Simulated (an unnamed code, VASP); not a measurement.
## ZnSe (ZnSe(110), zinc blende): VASP beside the unnamed code

Aim: how closely do two programs agree when they are given the same cell, functional and k mesh? The cell is taken from a series of runs on this material, whose earlier steps may have relaxed, scaled, displaced or heated it; both programs get it as it stands.

Calculated with the unnamed code; plane waves, with VASP 6.6.1 beside it; LDA.

**1. The starting structure**

The cell holds 22 atoms: 11 Se and 11 Zn. Its edges and angles: a = 4.008 Å, b = 5.668 Å, c = 36.039 Å, α = 90.0°, β = 90.0°, γ = 90.0°. Vacuum lies along c.

**2. VASP: single point, LDA**

A single point takes one fixed geometry, so differences don't come from the geometry; what else differs is listed under the comparison.

Lines of VASP's logs that name or quote its potential files are left out.

The input, INCAR:

```
SYSTEM = ZnSe
PREC = Accurate
ENCUT = 400
EDIFF = 1E-06
NELM = 120
ISMEAR = -1
SIGMA = 0.01
LREAL = .FALSE.
ALGO = Normal
GGA = PW92
NBANDS = 122
LORBIT = 11
LWAVE = .FALSE.
LCHARG = .FALSE.
ISIF = 2
LDIPOL = .TRUE.
IDIPOL = 3
DIPOL = 0.5 0.5 0.5
LVHAR = .TRUE.
LASPH = .TRUE.
GGA_COMPAT = .FALSE.
EFERMI = MIDGAP
NELMDL = -8
KPAR = 4
```

The input, POSCAR:

```
ZnSe
1.0
    4.0078812358      0.0000000000      0.0000000000
    0.0000000000      5.6680000000      0.0000000000
    0.0000000000      0.0000000000     36.0394061788
Se Zn
11 11
Direct
    0.5000000000      0.4807442513      0.2125366617
    0.0000000000      0.0030120565      0.2752221975
    0.5000000000      0.4976958312      0.3300657454
    0.0000000000      0.0004066886      0.3880417233
    0.5000000000      0.5000000000      0.4443958480
    0.0000000000      0.0000000000      0.5000000000
    0.5000000000      0.5000000000      0.5556041520
    0.0000000000      0.0021781593      0.6124038708
    0.5000000000      0.4988844056      0.6701752143
    0.0000000000      0.0042887370      0.7251092217
    0.5000000000      0.4818824664      0.7877406968
    0.0000000000      0.6827868903      0.2310057663
    0.5000000000      0.2587259118      0.2711254602
    0.0000000000      0.7527068308      0.3319468283
    0.5000000000      0.2544826300      0.3871901157
    0.0000000000      0.7500000000      0.4443958480
    0.5000000000      0.2500000000      0.5000000000
    0.0000000000      0.7524815885      0.5562500946
    0.5000000000      0.2565259650      0.6129105559
    0.0000000000      0.7538017739      0.6684265192
    0.5000000000      0.2600318109      0.7291283096
    0.0000000000      0.6840213904      0.7693117231
```

The input, KPOINTS:

```
Automatic mesh
0
Gamma
8 6 1
0 0 0
```

The projector-augmented-wave data sets are Se and Zn (LDA family, release 64).

Launch:

```console
> mpirun -np 4 vasp_std
```

Numbers of over 12 decimals in the logs are rounded to 6 here.

Log:

```text
[banner, memory and clock lines left out]
running    4 mpi-ranks, on    1 nodes
 distrk:  each k-point on    1 cores,    4 groups
 distr:  one band on    1 cores,    1 groups

 POSCAR found type information on POSCAR SeZn
 POSCAR found :  2 types and      22 ions
|                                                                             |
|               ----> ADVICE to this user running VASP <----                  |
|                                                                             |
|     You have a (more or less) 'large supercell' and for larger cells it     |
|     might be more efficient to use real-space projection operators.         |
|     Therefore, try LREAL= Auto in the INCAR file.                           |
|     Mind: For very accurate calculation, you might also keep the            |
|     reciprocal projection scheme (i.e. LREAL=.FALSE.).                      |
|                                                                             |

|                                                                             |
|               ----> ADVICE to this user running VASP <----                  |
|                                                                             |
|     You enforced a specific xc type in the INCAR file but a different       |
|     [... a line on the potential file left out ...]
|     I HOPE YOU KNOW WHAT YOU ARE DOING!                                     |
|                                                                             |

 LDA part: xc-table for (Slater(with rela. corr.)+PW92), standard interpolation
 POSCAR, INCAR and KPOINTS ok, starting setup
 FFT: planning ... GRIDC
 FFT: planning ... GRID_SOFT
 FFT: planning ... GRID
 WAVECAR not read
 entering main loop
       N       E                     dE             d eps       ncg     rms          rms(c)
DAV:   1     0.140603920277E+04    0.14060E+04   -0.74154E+04  4992   0.134E+03
DAV:   2     0.126086148794E+03   -0.12800E+04   -0.12213E+04  5280   0.337E+02
DAV:   3    -0.709993556677E+02   -0.19709E+03   -0.19466E+03  5390   0.142E+02
DAV:   4    -0.825164466938E+02   -0.11517E+02   -0.11440E+02  5608   0.310E+01
DAV:   5    -0.828035131528E+02   -0.28707E+00   -0.28665E+00  5616   0.434E+00
DAV:   6    -0.828117471387E+02   -0.82340E-02   -0.82312E-02  5616   0.731E-01
DAV:   7    -0.828120473524E+02   -0.30021E-03   -0.30017E-03  5616   0.134E-01
DAV:   8    -0.828120601332E+02   -0.12781E-04   -0.12780E-04  5624   0.273E-02    0.154E+01
DAV:   9    -0.792865401391E+02    0.35255E+01   -0.82945E+00  6688   0.347E+01    0.119E+01
DAV:  10    -0.792120879757E+02    0.74452E-01   -0.65844E+00  5312   0.691E+00    0.369E+00
DAV:  11    -0.791465974848E+02    0.65490E-01   -0.31874E-01  5840   0.450E+00    0.988E-01
DAV:  12    -0.791381353766E+02    0.84621E-02   -0.86312E-02  6000   0.322E+00    0.378E-01
DAV:  13    -0.791382436597E+02   -0.10828E-03   -0.13193E-02  5896   0.139E+00    0.204E-01
DAV:  14    -0.791388827043E+02   -0.63904E-03   -0.35094E-03  5728   0.364E-01    0.968E-02
[...]
DAV:  20    -0.791394030418E+02   -0.90521E-05   -0.18335E-06  3728   0.827E-03    0.206E-03
DAV:  21    -0.791394152294E+02   -0.12188E-04   -0.11862E-06  3606   0.100E-02    0.126E-03
DAV:  22    -0.791394235739E+02   -0.83446E-05   -0.74272E-07  3744   0.303E-03    0.143E-03
DAV:  23    -0.791394264786E+02   -0.29047E-05   -0.20515E-07  3576   0.584E-03    0.543E-04
DAV:  24    -0.791394293264E+02   -0.28478E-05   -0.12251E-07  3440   0.188E-03    0.547E-04
DAV:  25    -0.791394319126E+02   -0.25862E-05   -0.12170E-07  3504   0.108E-03    0.280E-04
DAV:  26    -0.791394333322E+02   -0.14195E-05   -0.62838E-08  3472   0.168E-03    0.313E-04
DAV:  27    -0.791394342943E+02   -0.96211E-06   -0.18734E-08  3320   0.531E-04
   1 F= -.79139434E+02 E0= -.79139434E+02  d E =0.000000E+00
```

OUTCAR, selected parts (step 2):

```text
ion  position               nearest neighbor table
   1  0.500  0.481  0.213-  12 2.40  12 2.40  13 2.46
   2  0.000  0.003  0.275-  12 2.42  13 2.48  13 2.48  14 2.49
   3  0.500  0.498  0.330-  14 2.47  14 2.47  15 2.48  13 2.52
   4  0.000  0.000  0.388-  14 2.46  15 2.47  15 2.47  16 2.48
   5  0.500  0.500  0.444-  16 2.45  16 2.45  17 2.45  15 2.49
   6  0.000  0.000  0.500-  17 2.45  17 2.45  16 2.45  18 2.47
   7  0.500  0.500  0.556-  17 2.45  18 2.46  18 2.46  19 2.48
   8  0.000  0.002  0.612-  20 2.46  19 2.47  19 2.47  18 2.47
   9  0.500  0.499  0.670-  20 2.47  20 2.47  19 2.48  21 2.52
  10  0.000  0.004  0.725-  22 2.42  21 2.48  21 2.48  20 2.49
  11  0.500  0.482  0.788-  22 2.40  22 2.40  21 2.46
  12  0.000  0.683  0.231-   1 2.40   1 2.40   2 2.42
  13  0.500  0.259  0.271-   1 2.46   2 2.48   2 2.48   3 2.52
  14  0.000  0.753  0.332-   4 2.46   3 2.47   3 2.47   2 2.49
  15  0.500  0.254  0.387-   4 2.47   4 2.47   3 2.48   5 2.49
  16  0.000  0.750  0.444-   5 2.45   5 2.45   6 2.45   4 2.48
  17  0.500  0.250  0.500-   6 2.45   6 2.45   7 2.45   5 2.45
  18  0.000  0.752  0.556-   7 2.46   7 2.46   6 2.47   8 2.47
  19  0.500  0.257  0.613-   8 2.47   8 2.47   9 2.48   7 2.48
  20  0.000  0.754  0.668-   8 2.46   9 2.47   9 2.47  10 2.49
  21  0.500  0.260  0.729-  11 2.46  10 2.48  10 2.48   9 2.52
  22  0.000  0.684  0.769-  11 2.40  11 2.40  10 2.42

  LATTYP: Found a simple orthorhombic cell.
 ALAT       =     4.0078812358
 B/A-ratio  =     1.4142135624
 C/A-ratio  =     8.9921342621

 Subroutine GETGRP returns: Found  2 space group operations
 (whereof  2 operations were pure point group operations)

The static configuration has the point symmetry C_1h.

 Found     20 irreducible k-points:

   k-points           NKPTS =     20   k-points in BZ     NKDIM =     20   number of bands    NBANDS=    122

   dimension x,y,z NGX =    28 NGY =   40 NGZ =  240
   dimension x,y,z NGXF=    56 NGYF=   80 NGZF=  480

   ENCUT  =  400.0 eV  29.40 Ry    5.42 a.u.   6.54  9.24 58.77*2*pi/ulx,y,z

   NELECT =     198.0000    total number of electrons

 k-points in reciprocal lattice and weights: Automatic mesh
   0.00000000  0.00000000  0.00000000       0.021
   0.12500000  0.00000000  0.00000000       0.042
   0.25000000  0.00000000  0.00000000       0.042
   0.37500000  0.00000000  0.00000000       0.042
   0.50000000  0.00000000  0.00000000       0.021
   0.00000000  0.16666667  0.00000000       0.042
   0.12500000  0.16666667  0.00000000       0.083
   0.25000000  0.16666667  0.00000000       0.083
   0.37500000  0.16666667  0.00000000       0.083
[...]
0.37500000  0.50000000  0.00000000       0.042
   0.50000000  0.50000000  0.00000000       0.021

 dipolmoment           0.000000      0.000000     -0.002949 electrons x Angstroem

 average (electrostatic) potential at core
       1 -64.7082       2 -65.0633       3 -64.9860       4 -65.0127       5 -65.0336
       6 -65.0369       7 -65.0370       8 -65.0397       9 -65.0082      10 -65.0862
      11 -64.7310      12 -41.1108      13 -40.9977      14 -41.0198      15 -41.0193
      16 -41.0431      17 -41.0605      18 -41.0459      19 -41.0383      20 -41.0429
      21 -41.0207      22 -41.1338

 E-fermi :  -0.7073

 k-point     1 :       0.0000    0.0000    0.0000
  band No.  band energies     occupation
    ...
     95      -1.5904      2.00000
     96      -1.4902      2.00000
     97      -1.4495      2.00000
     98      -1.3810      2.00000
     99      -1.3355      2.00000
    100      -0.0791      0.00000
    101       0.4903      0.00000
    102       1.0896      0.00000
    103       1.5251      0.00000
    104       1.6189      0.00000
    ...

 k-point     2 :       0.1250    0.0000    0.0000
  band No.  band energies     occupation
    ...
     95      -1.9919      2.00000
     96      -1.8750      2.00000
     97      -1.8278      2.00000
     98      -1.6383      2.00000
     99      -1.6053      2.00000
    100       0.6639      0.00000
    101       1.0626      0.00000
    102       1.5716      0.00000
    103       1.7464      0.00000
    104       1.9740      0.00000
    ...

 k-point     3 :       0.2500    0.0000    0.0000
  band No.  band energies     occupation
    ...
     95      -2.4209      2.00000
     96      -2.2390      2.00000
     97      -2.2197      2.00000
     98      -2.0624      2.00000
     99      -1.7536      2.00000
    100       1.5360      0.00000
    101       1.7771      0.00000
    102       1.8624      0.00000
    103       1.9807      0.00000
    104       2.1389      0.00000
    ...

  Total      -13.6894789    -13.1611025    -14.3734602      0.0000000      0.0295926      0.0000000
  in kB      -26.7901527    -25.7561261    -28.1286961      0.0000000      0.0579123      0.0000000
  external PRESSURE =     -26.8916583 kB  Pullay stress =       0.0000000 kB

  energy-cutoff  :      400.00
  volume of cell :      818.70
      direct lattice vectors                 reciprocal lattice vectors
     4.007881236  0.000000000  0.000000000     0.249508391  0.000000000  0.000000000
     0.000000000  5.668000000  0.000000000     0.000000000  0.176429076  0.000000000
     0.000000000  0.000000000 36.039406179     0.000000000  0.000000000  0.027747405

 POSITION                                       TOTAL-FORCE (eV/Angst)
 -----------------------------------------------------------------------------------
      2.00394      2.72486      7.65970         0.000000      0.154939      0.553506
      0.00000      0.01707      9.91884         0.000000     -0.043062      0.022100
      2.00394      2.82094     11.89537         0.000000      0.027085      0.028252
      0.00000      0.00231     13.98479         0.000000      0.007764     -0.008922
      2.00394      2.83400     16.01576         0.000000     -0.022987     -0.174377
      0.00000      0.00000     18.01970         0.000000      0.010866      0.050094
      2.00394      2.83400     20.02364         0.000000      0.033511      0.208716
      0.00000      0.01235     22.07067         0.000000      0.005917      0.004079
      2.00394      2.82768     24.15272         0.000000      0.027751     -0.027541
      0.00000      0.02431     26.13251         0.000000     -0.043341     -0.023681
      2.00394      2.73131     28.38971         0.000000      0.155182     -0.553658
      0.00000      3.87004      8.32531         0.000000     -0.109464      0.124216
      2.00394      1.46646      9.77120         0.000000     -0.011774      0.006667
      0.00000      4.26634     11.96317         0.000000     -0.013357     -0.009776
      2.00394      1.44241     13.95410         0.000000     -0.019766     -0.000067
      0.00000      4.25100     16.01576         0.000000      0.031217     -0.062124
      2.00394      1.41700     18.01970         0.000000     -0.028222     -0.009447
      0.00000      4.26507     20.04692         0.000000     -0.007735     -0.008067
      2.00394      1.45399     22.08893         0.000000     -0.019498      0.000109
      0.00000      4.27255     24.08969         0.000000     -0.012420      0.009231
      2.00394      1.47386     26.27735         0.000000     -0.013091     -0.005368
      0.00000      3.87703     27.72554         0.000000     -0.109515     -0.123944
 -----------------------------------------------------------------------------------
    total drift:                                0.000000     -0.000363      0.004568

  FREE ENERGIE OF THE ION-ELECTRON SYSTEM (eV)
  ---------------------------------------------------
  free  energy   TOTEN  =       -79.1394342943 eV

  energy  without entropy=      -79.1394342943  energy(sigma->0) =      -79.13943429

 vacuum level on the upper side and lower side of the slab         4.473         4.496

 total charge
# of ion       s       p       d       tot
------------------------------------------
    1        1.462   2.355   0.026   3.843
    2        1.444   2.400   0.029   3.874
    3        1.445   2.392   0.027   3.864
    4        1.444   2.400   0.029   3.873
    5        1.443   2.405   0.029   3.877
    6        1.443   2.408   0.030   3.881
    7        1.443   2.403   0.029   3.875
    8        1.443   2.401   0.029   3.873
    9        1.445   2.392   0.027   3.864
   10        1.444   2.400   0.029   3.874
   11        1.462   2.355   0.026   3.843
   12        0.585   0.399   9.772  10.756
   13        0.541   0.432   9.780  10.753
   14        0.542   0.438   9.781  10.761
   15        0.541   0.434   9.781  10.757
   16        0.545   0.448   9.782  10.775
   17        0.546   0.453   9.783  10.782
   18        0.544   0.444   9.782  10.769
   19        0.542   0.434   9.781  10.757
   20        0.542   0.438   9.781  10.761
   21        0.541   0.432   9.780  10.753
   22        0.585   0.399   9.772  10.756
--------------------------------------------------
tot         21.973  31.062 107.887 160.922

[... 3 further parts left out ...]
```

[end of part 1 of 2]

[Lines on the potential files, build, host, timing and source positions are cut from VASP's logs without a mark.]

[Logs are printed without paths, hosts, clocks, repeated set-up lines and the standing remarks that a program may print on its own settings, such as how far it seeks lower states.]

[Hosts, paths, dates, database ids (printed as entryN), source tags and the programs' standing remarks are cut or masked in the printed files.]

[VASP runs that did not converge can be left out without a line of their own.]
